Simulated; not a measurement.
# HfSiSe: a short molecular-dynamics run

A trajectory of HfSiSe, a distorted structure with 6 atoms that was not relaxed first: 40 steps of 1 fs under a Langevin thermostat at 100 K.

All numbers below are computed with an electronic-structure code (DFT PBEsol, plane waves, PAW, scalar-relativistic, no spin polarisation).

### Step 1. The structure to begin with

The cell holds 6 atoms (Hf2Se2Si2): a = 3.701 Å, b = 3.702 Å, c = 8.486 Å, α = 89.96°, β = 90.04°, γ = 89.97°.

As a file:

```
Hf Si Se
1.0
     3.70103    0.00089   -0.00123
     0.00089    3.70159    0.00116
    -0.00281    0.00266    8.48599
Hf Si Se
2 2 2
Direct
  0.99929 0.52782 0.22316
  0.52062 0.91144 0.76153
  0.99407 0.98076 0.97855
  0.51670 0.50060 0.95747
  0.92996 0.48349 0.61370
  0.43651 0.97998 0.35698
```

### Step 2. Dynamics

File input.yaml:

```yaml
crystal:
  lattice:
    - [3.701033, 0.000887, -0.001227]
    - [0.000887, 3.701585, 0.001159]
    - [-0.002813, 0.002656, 8.485989]
  atoms:
    - { symbol: Hf, position: [0.999288, 0.527815, 0.223159] }
    - { symbol: Hf, position: [0.520624, 0.911444, 0.761528] }
    - { symbol: Si, position: [0.994072, 0.980765, 0.97855] }
    - { symbol: Si, position: [0.516698, 0.500605, 0.957472] }
    - { symbol: Se, position: [0.929964, 0.483489, 0.613698] }
    - { symbol: Se, position: [0.436506, 0.979981, 0.356985] }
kpoints:
  mp_grid: { grid: [4, 4, 2] }
magnetization:
  spin_polarized: false
scf:
  occupations: { method: fermi_dirac, width: 0.1 }
hamiltonian:
  pseudopotentials: { kind: paw }
  xc: pbesol
basis:
  ecutwfc: 420
md:
  timestep: 1.0
  n_steps: 40
  ensemble: nvt_langevin
  temperature: 100.0
  initial_velocities: maxwell_boltzmann
  seed: 350766
```

Started as:

```sh
> dft run input.yaml --threads 2 --pin off --max-ram 2560MiB --backend cpu --events-out ev --progress --plain --runs-dir out
```

Before running it: what results should come out? Wanted: temperature, first and last step; temperature, second half; potential energy, second half; mean square displacement, second half.

**Answer**, as computed:

| quantity | value |
| --- | --- |
| length | 40 steps of 1 fs |
| temperature, first and last step | 83 and 812 K |
| temperature, second half | mean 1121 K, from 812 to 1387 K |
| potential energy, second half | -210 meV/atom from the start |
| mean square displacement, second half | Si 0.133, Hf 0.008, Se 0.003 Å² |

**Reading.** Against a set 100 K the second half averages 1121 K, going from 1349 to 812 K over that half; the potential energy of that half lies 210 meV/atom under the start, so the atoms have moved to lower-lying arrangements, and the energy set free heats the cell. The farthest move is 0.60 Å, against a mean nearest distance of 2.5 Å at the start: no atom has changed site so far. A run of 40 fs with 6 atoms shows the motion but fixes no equilibrium value.

Time and hardware: the run behind this (6 atoms in its input) took 5.3 min on 2 threads of Arm Neoverse N1, with a peak memory of 0.48 GiB. The host was shared, and the program was a development build.
